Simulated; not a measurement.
# SiAs2: the cost of one run

Computed with an electronic-structure code (DFT, PBE, plane-wave PAW, default files, scalar-relativistic, as far as a step names no other, unless a step's input says otherwise).

### 1 The starting structure

The structure is cubic, space group Pa-3 (No. 205). Conventional cell: a = 6.023 Å, b = 6.023 Å, c = 6.023 Å, α = 90.00°, β = 90.00°, γ = 90.00°. Si (site symmetry -3) has 6 As at 2.52 Å as nearest neighbours. Around As (site symmetry 3) lie 1 As at 2.42 Å and 3 Si at 2.52 Å.

Structure file:

```cif
data_structure
_symmetry_space_group_name_H-M 'P 1'
_symmetry_Int_Tables_number 1
_cell_length_a 6.0232
_cell_length_b 6.0232
_cell_length_c 6.0232
_cell_angle_alpha 90.000
_cell_angle_beta 90.000
_cell_angle_gamma 90.000
_cell_volume 218.52
loop_
_atom_site_label
_atom_site_type_symbol
_atom_site_fract_x
_atom_site_fract_y
_atom_site_fract_z
_atom_site_occupancy
Si1 Si 0.00000 0.00000 0.00000 1
Si2 Si 0.50000 0.00000 0.50000 1
Si3 Si 0.50000 0.50000 0.00000 1
Si4 Si 0.00000 0.50000 0.50000 1
As1 As 0.38420 0.38420 0.38420 1
As2 As 0.11580 0.61580 0.88420 1
As3 As 0.88420 0.11580 0.61580 1
As4 As 0.61580 0.88420 0.11580 1
As5 As 0.61580 0.61580 0.61580 1
As6 As 0.88420 0.38420 0.11580 1
As7 As 0.11580 0.88420 0.38420 1
As8 As 0.38420 0.11580 0.88420 1
```

### 2 First run, atoms as given

Input file input.yaml:

```yaml
crystal:
  lattice:
    - [6.0232, 0.0, 0.0]
    - [0.0, 6.0232, 0.0]
    - [0.0, 0.0, 6.0232]
  atoms:
    - { symbol: Si, position: [0.0, 0.0, 0.0] }
    - { symbol: Si, position: [0.5, 0.0, 0.5] }
    - { symbol: Si, position: [0.5, 0.5, 0.0] }
    - { symbol: Si, position: [0.0, 0.5, 0.5] }
    - { symbol: As, position: [0.3842, 0.3842, 0.3842] }
    - { symbol: As, position: [0.1158, 0.6158, 0.8842] }
    - { symbol: As, position: [0.8842, 0.1158, 0.6158] }
    - { symbol: As, position: [0.6158, 0.8842, 0.1158] }
    - { symbol: As, position: [0.6158, 0.6158, 0.6158] }
    - { symbol: As, position: [0.8842, 0.3842, 0.1158] }
    - { symbol: As, position: [0.1158, 0.8842, 0.3842] }
    - { symbol: As, position: [0.3842, 0.1158, 0.8842] }
kpoints:
  mp_grid: { grid: [5, 5, 5] }
scf:
  occupations: { method: fermi_dirac, width: 0.05 }
hamiltonian:
  xc: pbe
  pseudopotentials: { kind: paw }
output:
  forces: true
  stress: true
  populations: true
  efg: { quadrupole_moments_barn: { As: 0.311 }, contact_densities: true }
```

Command:

```console
dft run input.yaml --threads 1 --pin off --max-ram 2560MiB --backend cpu --events-out ev --progress --plain --runs-dir out
```

Q: Estimate wall time and peak memory on 1 thread of Arm Neoverse V2, shared host.

About 18 s, with a peak of 0.54 GiB.
